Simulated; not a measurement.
# TaS2: the cost of one run

Computed with an electronic-structure code (DFT PBEsol, scalar-relativistic, unless a step's input says otherwise).

### Step 1. Starting point

Symmetry: P6_3/mmc, No. 194, hexagonal system. Conventional cell: a = 3.314 Å, b = 3.314 Å, c = 12.097 Å, α = 90.00°, β = 90.00°, γ = 120.00°. Ta (site symmetry -6m2) has 6 S at 2.47 Å as nearest neighbours. S (site symmetry 3m) is surrounded by 3 Ta at 2.47 Å.

Coordinates:

```cif
data_structure
_symmetry_space_group_name_H-M 'P6_3/mmc'
_symmetry_Int_Tables_number 194
_cell_length_a 3.3140
_cell_length_b 3.3140
_cell_length_c 12.0970
_cell_angle_alpha 90.000
_cell_angle_beta 90.000
_cell_angle_gamma 120.000
_cell_volume 115.06
loop_
_atom_site_label
_atom_site_type_symbol
_atom_site_symmetry_multiplicity
_atom_site_Wyckoff_symbol
_atom_site_fract_x
_atom_site_fract_y
_atom_site_fract_z
_atom_site_occupancy
Ta1 Ta 2 b 0.00000 0.00000 0.25000 1
S1 S 4 f 0.33333 0.66667 0.12120 1
```

The file gives the conventional cell by its symmetry; the runs use the cell typed in the input.

Atoms are numbered in the order of the input: Ta1, Ta2, S3, S4, S5, S6.

### Step 2. After the deformation

Space group P6_3/mmc before, P6_3/mmc after.

### Step 3. Full-potential LAPW

Input file input.yaml:

```yaml
crystal:
  lattice:
    - [3.3140007846, 0.0, 0.0]
    - [-1.6570003923, 2.8700088676, 0.0]
    - [0.0, 0.0, 11.85506]
  atoms:
    - { symbol: Ta, position: [0.0, 0.0, 0.25] }
    - { symbol: Ta, position: [0.0, 0.0, 0.75] }
    - { symbol: S, position: [0.3333333333, 0.6666666667, 0.1212] }
    - { symbol: S, position: [0.6666666667, 0.3333333333, 0.6212] }
    - { symbol: S, position: [0.3333333333, 0.6666666667, 0.3788] }
    - { symbol: S, position: [0.6666666667, 0.3333333333, 0.8788] }
kpoints:
  mp_grid: { grid: [7, 7, 2] }
  band_path:
    path:
      - [0.0, 0.0, 0.0]
      - [0.5, 0.0, 0.0]
      - [0.3333333333, 0.3333333333, 0.0]
      - [0.0, 0.0, 0.0]
      - [0.0, 0.0, 0.5]
      - [0.5, 0.0, 0.5]
      - [0.3333333333, 0.3333333333, 0.5]
      - [0.0, 0.0, 0.5]
      - [0.5, 0.0, 0.5]
    npoints: 5
scf:
  occupations: { method: fermi_dirac, width: 0.01 }
hamiltonian:
  xc: pbesol
  pseudopotentials: { kind: all_electron, lapw: { basis_error: 0.0005 } }
output:
  forces: true
  stress: true
  eigenvalues: true
```

Command:

```console
> dft run input.yaml --threads 2 --pin off --max-ram 8192MiB --backend cpu --events-out ev --progress --plain --runs-dir out
```

Q: Estimate wall time and peak memory on 2 threads of Intel Xeon 6975P-C (Granite Rapids), shared host.

About 25 s, with a peak of 0.68 GiB.
